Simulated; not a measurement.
Method: DFT PBE, scalar-relativistic, plane waves, PAW. All cells share a 420 eV cutoff and Γ-centred k meshes spaced at most about 0.3 Å⁻¹ (about 0.25 or finer for metals, 2π included). No spin polarisation.

All energies are static (0 K, no zero-point motion).

Two relaxed structures of In2Ge:

A.

```cif
data_structure
_symmetry_space_group_name_H-M 'I4/mmm'
_symmetry_Int_Tables_number 139
_cell_length_a 3.8201
_cell_length_b 3.8201
_cell_length_c 10.1017
_cell_angle_alpha 90.000
_cell_angle_beta 90.000
_cell_angle_gamma 90.000
_cell_volume 147.42
loop_
_atom_site_label
_atom_site_type_symbol
_atom_site_symmetry_multiplicity
_atom_site_Wyckoff_symbol
_atom_site_fract_x
_atom_site_fract_y
_atom_site_fract_z
_atom_site_occupancy
In1 In 4 e 0.50000 0.50000 0.15844 1
Ge1 Ge 2 a 0.00000 0.00000 0.00000 1
```

B.

```cif
data_structure
_symmetry_space_group_name_H-M 'P-3m1'
_symmetry_Int_Tables_number 164
_cell_length_a 3.3270
_cell_length_b 3.3270
_cell_length_c 7.7464
_cell_angle_alpha 90.000
_cell_angle_beta 90.000
_cell_angle_gamma 120.000
_cell_volume 74.26
loop_
_atom_site_label
_atom_site_type_symbol
_atom_site_symmetry_multiplicity
_atom_site_Wyckoff_symbol
_atom_site_fract_x
_atom_site_fract_y
_atom_site_fract_z
_atom_site_occupancy
In1 In 2 d 0.33333 0.66667 0.68072 1
Ge1 Ge 1 a 0.00000 0.00000 0.00000 1
```

**Question.** Which form is favoured at zero pressure, and by what margin per atom?

**Answer.** They are level within the accuracy (4 meV/atom apart, with B the lower in these runs). A has the MoSi2 (C11b) type, space group I4/mmm (No. 139), 24.6 Å³/atom and no gap on its mesh; B has In and Ge ordered on fcc sites, space group P-3m1 (No. 164), 24.8 Å³/atom and no gap. Counting Ge atoms around In (those within 1.25 times the shortest such distance or 1.15 times the sum of covalent radii, 1.27 where that leaves under three; a plus sign parts nearer from farther groups; the shortest distance is added where it exceeds 1.18 times the sum of covalent radii), A has In 4+1 from 3.1 Å and B has In 3 from 3.1 Å. Even the lower one lies +0.15 eV/atom against the reference forms of the elements (uncorrected), so neither is stable at this level. In A, In is surrounded by 4 Ge at 3.14 Å, 5 In at 3.20–3.27 Å, 1 Ge at 3.45 Å and 4 In at 3.82 Å; Ge has 8 In at 3.14 Å, 2 In at 3.45 Å and 4 Ge at 3.82 Å. In B, In is surrounded by 3 Ge at 3.13 Å and 9 In at 3.33–3.40 Å; around Ge lie 6 In at 3.13 Å and 6 Ge at 3.33 Å. Both come from invented guesses.

For metals, differences of a few meV/atom aren't resolved. Cells relaxed within their symmetry can be saddle points.
